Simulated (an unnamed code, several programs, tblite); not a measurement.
Energy against volume for an ordered 4-atom cell of Li2ICl on the rocksalt lattice (R-3m), at fixed shape and fractional coordinates, computed by several methods (PBE and r2SCAN, where shown, with plane waves in the unnamed code); the cell shown is that of r2SCAN. With free coordinates or axes held, a curve is too stiff, and on another method's shape its minimum isn't the method's own volume. Space group R-3m (No. 166), trigonal; a = 3.982 Å, c = 19.273 Å in the conventional setting, 22.06 Å³ an atom. Cl is surrounded by 6 Li at 2.70 Å; I is surrounded by 6 Li at 2.92 Å; Li is surrounded by 3 Cl at 2.70 Å and 3 I at 2.92 Å. (Calculated; spin-unpolarised; the phase may be known or hypothetical.) Energies count from each curve's lowest point; fits are third-order Birch-Murnaghan.

```cif
data_structure
_symmetry_space_group_name_H-M 'R-3m:H'
_symmetry_Int_Tables_number 166
_cell_length_a 3.9823
_cell_length_b 3.9823
_cell_length_c 19.2727
_cell_angle_alpha 90.000
_cell_angle_beta 90.000
_cell_angle_gamma 120.000
_cell_volume 264.69
loop_
_atom_site_label
_atom_site_type_symbol
_atom_site_symmetry_multiplicity
_atom_site_Wyckoff_symbol
_atom_site_fract_x
_atom_site_fract_y
_atom_site_fract_z
_atom_site_occupancy
Cl1 Cl 3 a 0.00000 0.00000 0.00000 1
I1 I 3 b 0.66667 0.33333 0.83333 1
Li1 Li 6 c 0.33333 0.66667 0.92690 1
```

light PBE (260 eV and a coarse mesh), on the shape of the cell shown:

| V (Å³/atom) | E (meV/atom) |
| --- | --- |
| 20.293 | 15.73 |
| 21.175 | 3.58 |
| 22.057 | 0.00 |
| 22.940 | 3.42 |
| 23.822 | 5.74 |
| 24.704 | 16.48 |

The points scatter about the fit by more than 0.3 meV an atom, since at so low a cutoff the number of plane waves jumps with the volume, so no fit is quoted.

Task: r2SCAN, on the shape of its own relaxed cell, gives
```
V (Å³/atom)  E (meV/atom)
     20.734          7.23
     21.396          1.72
     22.057          0.00
     22.719          1.50
     23.381          5.74
```
What equilibrium volume and bulk modulus follow?

Result: V₀ = 22.06 Å³ an atom and B₀ = 26 GPa.

GFN1-xTB (tblite), on the shape of the cell shown, as a cluster of 108 atoms at the zone centre:

| V (Å³/atom) | E (meV/atom) |
| --- | --- |
| 19.410 | 37.55 |
| 20.734 | 5.96 |
| 22.057 | 0.00 |
| 23.381 | 12.40 |
| 24.704 | 38.04 |

V₀ = 21.76 Å³ an atom and B₀ = 39 GPa.

GFN2-xTB (tblite), on the shape of the cell shown, as a cluster of 108 atoms at the zone centre:
```csv
V (Å³/atom),E (meV/atom)
19.410,120.20
20.734,57.47
22.057,21.00
23.381,3.53
24.704,0.00
```
V₀ = 24.44 Å³ an atom and B₀ = 24 GPa. The lowest point lies at an end of the range, so the fit is barely bracketed.

Task: PBE, on the shape of its own relaxed cell, gives
```
V (Å³/atom)  E (meV/atom)
     20.915          6.86
     21.582          1.64
     22.250          0.00
     22.917          1.41
     23.585          5.42
```
What equilibrium volume and bulk modulus follow?

Result: V₀ = 22.26 Å³ an atom and B₀ = 24 GPa.

Wall times, where recorded: PBE single point in the unnamed code (11 runs, 4 atoms), 0.61 to 1.9 s each on 2 threads; r2SCAN single point in the unnamed code (5 runs, 4 atoms), 4.7 to 5.4 s each on 2 threads. They ran on Arm Neoverse V1. The times give a sense of scale, and aren't a controlled comparison. The hosts were shared with other jobs. The unnamed code was a development build.
